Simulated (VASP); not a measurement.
# Lu, self-consistent run: which settings are enough?

Lu, I4/mmm (no. 139), 1 atom in the cell. PBEsol; PAW potentials Lu (PBE set). VASP 6.6.1.

Wanted: stress within 0.2 GPa.

What the run is for: stress.

POSCAR:
```
Lu
1.0
   -1.9541071088      1.9541071088      1.9834187154
    1.9541071088     -1.9541071088      1.9834187154
    1.9541071088      1.9541071088     -1.9834187154
Lu
1
Direct
    0.0000000000      0.0000000000      0.0000000000
```

The series start from Plane-wave cutoff (eV): 330; Smearing width (eV): 0.1; k-point mesh: 13 × 13 × 13; Precision mode (PREC): Accurate; Electronic threshold (eV): 1e-6; Bands in all (NBANDS): 22; Aspherical gradient terms in the spheres (LASPH): yes; Electronic algorithm: ALGO=Normal; Support grid and gradient cutoff: ADDGRID=False GGA_COMPAT=False; Delay and inner steps: defaults. Each series keeps the choices made before it, and each single choice may use up half of a tolerance.

## Plane-wave cutoff (eV)

| Plane-wave cutoff (eV) | Stress, largest deviation (GPa) | SCF iterations | Time (s) |
|---|---|---|---|
| 200 | 9.92 | 15 | 17 |
| 260 | 0.52 | 11 | 24 |
| 290 | 0.43 | 11 | 29 |
| 330 | 0.26 | 11 | 47 |
| 380 | 0.12 | 12 | 36 |
| 450 | 0.12 | 12 | 38 |
| 540 | 0.06 | 12 | 75 |
| 680 (reference) | 0.00 | 12 | 110 |

## Smearing width (eV)

| Smearing width (eV) | Stress, largest deviation (GPa) | SCF iterations |
|---|---|---|
| 0.4 | 0.38 | 12 |
| 0.3 | 0.29 | 12 |
| 0.2 | 0.21 | 12 |
| 0.15 | 0.20 | 12 |
| 0.1 | 0.16 | 12 |
| 0.05 (reference) | 0.00 | 12 |

These runs use the 13 × 13 × 13 mesh, and narrower widths need denser meshes.

## k-point mesh

| k-point mesh | Stress, largest deviation (GPa) | SCF iterations | Time (s) |
|---|---|---|---|
| 4 × 4 × 4 | 0.37 | 12 | 16 |
| 6 × 6 × 6 | 0.60 | 11 | 25 |
| 7 × 7 × 7 | 0.39 | 11 | 32 |
| 9 × 9 × 9 | 0.24 | 12 | 38 |
| 11 × 11 × 11 | 0.27 | 12 | 57 |
| 13 × 13 × 13 | 0.20 | 12 | 114 |
| 16 × 16 × 16 | 0.13 | 12 | 184 |
| 19 × 19 × 19 (reference) | 0.00 | 12 | 281 |

## Precision mode (PREC)

| Precision mode (PREC) | Stress, largest deviation (GPa) | SCF iterations | Time (s) |
|---|---|---|---|
| SingleN | 0.26 | 12 | 79 |
| Normal | 0.00 | 12 | 79 |
| Accurate (reference) | 0.00 | 12 | 281 |

## Electronic threshold (eV)

| Electronic threshold (eV) | Stress, largest deviation (GPa) | SCF iterations | Time (s) |
|---|---|---|---|
| 0.001 | 0.63 | 9 | 60 |
| 0.0001 | 0.78 | 10 | 65 |
| 1e-5 | 0.81 | 10 | 69 |
| 1e-6 | 0.01 | 12 | 79 |
| 1e-7 | 0.01 | 13 | 89 |
| 1e-8 (reference) | 0.00 | 15 | 103 |

## Bands in all (NBANDS)

| Bands in all (NBANDS) | Stress, largest deviation (GPa) | SCF iterations | Time (s) |
|---|---|---|---|
| 14 | 0.20 | 11 | 56 |
| 15 | 0.19 | 11 | 62 |
| 17 | 0.01 | 12 | 68 |
| 19 | 0.00 | 12 | 72 |
| 22 | 0.00 | 12 | 79 |
| 31 (reference) | 0.00 | 12 | 122 |

## Aspherical gradient terms in the spheres (LASPH)

| Aspherical gradient terms in the spheres (LASPH) | Stress, largest deviation (GPa) | SCF iterations | Time (s) |
|---|---|---|---|
| yes | 0.00 | 12 | 68 |
| no | 0.00 | 12 | 66 |

## Electronic algorithm

| Electronic algorithm | Stress, largest deviation (GPa) | SCF iterations | Time (s) |
|---|---|---|---|
| ALGO=Normal | 0.00 | 12 | 68 |
| ALGO=Fast | 0.01 | 21 | 128 |
| ALGO=VeryFast | no result | 120 | 651 |
| ALGO=All ISEARCH=1 | 0.01 | 19 | 101 |
| ALGO=All ISEARCH=0 | 0.01 | 19 | 113 |
| ALGO=Damped TIME=0.4 | 0.01 | 118 | 534 |
| ALGO=Damped TIME=0.1 | no result | 120 | 370 |

## Support grid and gradient cutoff

| Support grid and gradient cutoff | Stress, largest deviation (GPa) | SCF iterations | Time (s) |
|---|---|---|---|
| ADDGRID=False GGA_COMPAT=False | 0.00 | 12 | 68 |
| ADDGRID=True GGA_COMPAT=False | 0.00 | 12 | 69 |
| ADDGRID=False GGA_COMPAT=True | 0.00 | 12 | 65 |

## Delay and inner steps

| Delay and inner steps | Stress, largest deviation (GPa) | SCF iterations | Time (s) |
|---|---|---|---|
| defaults | 0.00 | 12 | 68 |
| NELMDL=-2 | 0.14 | 10 | 59 |
| NELMDL=-8 | 0.13 | 14 | 84 |
| NELMDL=-12 | 0.13 | 18 | 98 |
| NRMM=2 | 0.01 | 12 | 58 |
| NRMM=6 | 0.00 | 12 | 66 |
| WEIMIN=0.001 | 0.00 | 12 | 68 |

## Question

The rows run from the loosest to the tightest (no order: aspherical gradient terms in the spheres, electronic algorithm, support grid and gradient cutoff, delay and inner steps). For each series: choose the loosest value from which every tighter one stays within half of the tolerance; where there is no order, keep the first row unless others stay within half of the tolerance and take at least 30 % less time, and then take the fastest.

## Answer

- Plane-wave cutoff (eV): 540
- Smearing width (eV): 0.05, the tightest run, since the next looser one is off by more than half of the tolerance (convergence isn't shown beyond it)
- k-point mesh: 19 × 19 × 19, the tightest run, since the next looser one is off by more than half of the tolerance (convergence isn't shown beyond it)
- Precision mode (PREC): Normal
- Electronic threshold (eV): 1e-6
- Bands in all (NBANDS): 17
- Aspherical gradient terms in the spheres (LASPH): yes
- Electronic algorithm: ALGO=Normal
- Support grid and gradient cutoff: ADDGRID=False GGA_COMPAT=False
- Delay and inner steps: defaults

- Bands in all (NBANDS): all of these runs have EDIFF = 1e-6, as chosen above, so part of the differences may be unfinished self-consistency or another electronic state.

## All choices together

| Input | Stress, largest deviation (GPa) | Time (s) |
|---|---|---|
| the program's defaults (naive) | 1.04 | 1.9 |
| chosen settings | 0.05 | 68 |
| reference settings throughout | 0.00 | 458 |

The chosen settings stay within the tolerance of the reference run, but the reference itself isn't shown to be converged in: Smearing width (eV), k-point mesh.

Values of the reference run: Stress: -3.252, 0, 0, 0, -3.252, 0, 0, 0, -3.104 GPa.

## The input

INCAR:
```
SYSTEM = Lu
ADDGRID  = .False.      
ALGO     = Normal         ! electronic algorithm
EDIFF    = 1E-6           ! SCF threshold, eV
ENCUT    = 540            ! plane-wave cutoff, eV
GGA      = PS             ! functional
GGA_COMPAT= .False.      
ISIF     = 2              ! what is computed and relaxed
ISMEAR   = 1              ! smearing method
KPAR     = 2            
LASPH    = .True.         ! aspherical terms in the spheres
LCHARG   = .False.        ! write CHGCAR
LREAL    = .False.        ! projectors in reciprocal space
LWAVE    = .False.        ! write WAVECAR
NBANDS   = 17             ! bands
NELM     = 120            ! most SCF steps
PREC     = Normal         ! precision mode
SIGMA    = 0.05           ! smearing width, eV
```

KPOINTS:
```
Automatic mesh
0
Gamma
  19 19 19
  0 0 0
```

Commands:
```
cat potpaw_PBE.64/Lu/POTCAR > POTCAR
mpirun -np 2 vasp_std > vasp.out
```

The chosen input took VASP 6.6.1 68 s on 2 cores (Intel Xeon Platinum 8259CL @ 2.50GHz (Skylake/Cascade Lake)), a shared host.

## An input that fails: cutoff far too low

It runs to its end, but against the unchanged starting input it is off by 183.42 GPa in the stress.

Changes against the starting input:
```
- NELM = 120
- ENCUT = 330
+ NELM = 98
+ ENCUT = 140
```
